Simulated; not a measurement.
All numbers below come from an electronic-structure code, DFT PBE, scalar-relativistic, plane waves, PAW. All cells share a 420 eV cutoff and Γ-centred k meshes spaced at most about 0.3 Å⁻¹ (about 0.25 or finer for metals, 2π included). No spin polarisation.

Each guess is relaxed in cell and atoms at zero pressure, on a coarse mesh first where it starts far from rest and then on a converged one. The steps can't lower the symmetry of the start, but it can rise. Energies are static (0 K, no zero-point motion).

Two unrelaxed guesses for ZrGa₂Se₂:

A.

```yaml
crystal:
  lattice:
    - [-2.03095, 2.03095, 6.28844]
    - [2.03095, -2.03095, 6.28844]
    - [2.03095, 2.03095, -6.28844]
  atoms:
    - { symbol: Zr, position: [0.00000, 0.00000, 0.00000] }
    - { symbol: Ga, position: [0.75000, 0.25000, 0.50000] }
    - { symbol: Ga, position: [0.25000, 0.75000, 0.50000] }
    - { symbol: Se, position: [0.65708, 0.65708, 0.00000] }
    - { symbol: Se, position: [0.34292, 0.34292, 0.00000] }
```

B.

```yaml
crystal:
  lattice:
    - [4.26025, 0.00000, 0.00000]
    - [-2.13013, 3.68949, 0.00000]
    - [0.00000, 0.00000, 7.14504]
  atoms:
    - { symbol: Zr, position: [0.00000, 0.00000, 0.00000] }
    - { symbol: Ga, position: [0.33333, 0.66667, 0.63487] }
    - { symbol: Ga, position: [0.66667, 0.33333, 0.36513] }
    - { symbol: Se, position: [0.66667, 0.33333, 0.74567] }
    - { symbol: Se, position: [0.33333, 0.66667, 0.25433] }
```

Question: Which guess leads to the lower structure, and by how much?

Answer: B ends lower, by 101 meV/atom. A: I4/mmm at 20.8 Å³/atom → I4/mmm at 21.3 Å³/atom; B: P-3m1 at 22.5 Å³/atom → P-3m1 at 23.6 Å³/atom. Counting Se atoms around Ga and Zr (those within 1.25 times the shortest such distance or 1.15 times the sum of covalent radii; the shortest distance is added where it is long for a bond), the end of A has Zr 8, Ga 4 from 3.2 Å and the end of B has Zr 6, Ga 3 from 3.2 Å. End of A. Conventional cell: a = 3.545 Å, c = 16.925 Å. Zr has 8 Se at 2.94 Å and 4 Zr at 3.54 Å; Ga has 4 Ga at 2.51 Å and 4 Se at 3.23 Å; Se is surrounded by 4 Zr at 2.94 Å, 1 Se at 3.06 Å, 4 Ga at 3.23 Å and 4 Se at 3.54 Å. End of B. Conventional cell: a = 3.678 Å, c = 10.073 Å. Around Zr lie 6 Se at 2.71 Å; around Ga lie 3 Ga at 2.79 Å and 3 Se at 3.24 Å; Se is surrounded by 3 Zr at 2.71 Å.

Ends held by symmetry can be saddle points.
